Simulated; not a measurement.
Relaxed free-standing sheet of GdSi2:

```
CELL_PARAMETERS angstrom
3.77847 0.00000 0.00000
-1.88923 3.27225 0.00000
0.00000 0.00000 30.00000
ATOMIC_POSITIONS crystal
Gd 0.00000 0.00000 0.57377
Si 0.33333 0.66667 0.51062
Si 0.66667 0.33333 0.48228
```

Theory: DFT PBE+U+D3(BJ), scalar-relativistic, plane waves, PAW. Settings: cutoff 420 eV, Γ-centred mesh 12×12×1 on the computed 3-atom cell, Gaussian smearing of 0.01 eV; U_eff Gd 6.00 eV on the f shells (Löwdin-orthogonalised atomic orbitals); collinear spin with starting moments 8.0 0.0 0.0 μB. The sheet is isolated along c (Coulomb cut-off).

- Band gap on the sampled k points: none (metal or semimetal)
- Work function: 3.44 eV (top face), 4.58 eV (bottom face)
- Moment: 8.00 μB per cell
- Bader charges (e): Gd1 0.79, Si2 -0.78, Si3 -0.01

The state reached may not be the lowest one. Spin-orbit coupling is left out, which matters for the bands of heavy elements. The smearing is narrow for a metal on this mesh. The sheet is a generated trial structure of the MX2ene type, which may not exist.

Cost: the PBE+U+D3(BJ) single point behind this (3 atoms in its input) took 40 s (wall time) on 4 threads of Intel Xeon Platinum 8488C (Sapphire Rapids), with a peak memory of 1.3 GiB. The host was shared, and the program was a development build.
